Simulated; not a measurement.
**Step by step: SbAs, relaxation of cell and atoms**

These are results of DFT, PBE, PAW with the program's default frozen-core files, scalar-relativistic, not measurements.

Command: `dft run input.yaml --threads 1 --pin off --max-ram 2048MiB --backend cpu --events-out ev --progress --plain --runs-dir out` The run took about 26 s on 1 thread of a shared machine.

```yaml
crystal:
  lattice:
    - [0.0, 3.1010058871, 3.1010058871]
    - [3.1010058871, 0.0, 3.1010058871]
    - [3.1010058871, 3.1010058871, 0.0]
  atoms:
    - { symbol: Sb, position: [0.0, 0.0, 0.0] }
    - { symbol: As, position: [0.25, 0.25, 0.25] }
kpoints:
  mp_grid: { grid: [10, 10, 10] }
scf:
  occupations: { method: fermi_dirac, width: 0.08 }
hamiltonian:
  xc: pbe
  pseudopotentials: { kind: paw }
output:
  forces: true
  stress: true
relax:
  f_tol: 0.005
  max_steps: 80
  cell: {}
```

Spin–orbit coupling is left out, though it moves levels of the heavy atoms by tenths of an eV or more.

The cell is built from the zincblende type as a first guess.

The cutoff is 420 eV; energies and pressures of the walk include the program's estimate of the Pulay term.

Each frame lists the cell vectors (Å), then Cartesian positions (Å); symmetry keeps all forces zero. Free energies count from the first step, -11339.8141 eV.

The walk took 5 evaluations in all; steps that aren't listed are left out.

Step 1: E = 0.0 meV, P = 8.38 GPa

```
cell 0.0000 3.1010 3.1010 3.1010 0.0000 3.1010 3.1010 3.1010 0.0000
Sb    0.0000    0.0000    0.0000
As    1.5505    1.5505    1.5505
```

Step 2: E = -233.3 meV, P = 0.65 GPa

```
cell 0.0000 3.2522 3.2522 3.2522 0.0000 3.2522 3.2522 3.2522 0.0000
Sb    0.0000    0.0000    0.0000
As    1.6261    1.6261    1.6261
```

Step 3: E = -235.3 meV, P = 0.12 GPa

```
cell 0.0000 3.2663 3.2663 3.2663 0.0000 3.2663 3.2663 3.2663 0.0000
Sb    0.0000    0.0000    0.0000
As    1.6332    1.6332    1.6332
```

(1) How does the relaxation end?

## Answers

(1) It converges, with a = 6.539 Å, b = 6.539 Å, c = 6.539 Å, α = 90.00°, β = 90.00°, γ = 90.00° (conventional cell, space group F-43m). The last solve (on a basis chosen afresh for the final cell, so its energy is not quite comparable) gives E = -237.0 meV, P = 0.02 GPa:
```
cell 0.0000 3.2696 3.2696 3.2696 0.0000 3.2696 3.2696 3.2696 0.0000
Sb    0.0000    0.0000    0.0000
As    1.6348    1.6348    1.6348
```
